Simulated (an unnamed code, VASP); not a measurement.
## One calculation of B, two programs

```
CELL_PARAMETERS angstrom
0.00000 1.54251 1.54251
1.54251 0.00000 1.54251
1.54251 1.54251 0.00000
ATOMIC_POSITIONS crystal
B 0.00000 0.00000 0.00000
```

Alike in both runs: task relaxation of cell and atoms; functional r2SCAN; k mesh 10 × 10 × 10; occupations gaussian, width 0.1 eV; no spin polarisation.

|  | VASP | unnamed code |
| --- | --- | --- |
| version | VASP 6.6.1 | unnamed code |
| potentials or method | VASP PAW PBE potentials, release 64 (B) | scalar-relativistic, plane waves, PAW |
| plane-wave cutoff (eV) | 600 | 500 |
| valence electrons in the cell | 3 | 3 |

VASP gave:

- gap on the k mesh at the Fermi level, each at its own relaxed structure (eV): none
- relaxed volume (Å³/atom): 5.80
- relaxed cell length with the largest relative difference (Å): 2.017
- energy change over the relaxation (meV/atom): -250

Task: What did the unnamed code give for the same quantities?

Result: gap on the k mesh at the Fermi level, each at its own relaxed structure (eV): none; relaxed volume (Å³/atom): 5.81; relaxed cell length with the largest relative difference (Å): 2.018; energy change over the relaxation (meV/atom): -248.

A gap of «none» marks a metal or a gap that the smearing closes.

Caveats: the volume moved by over 15 %; the PAW data sets were made with another functional, which shifts forces and pressure a little (VASP).
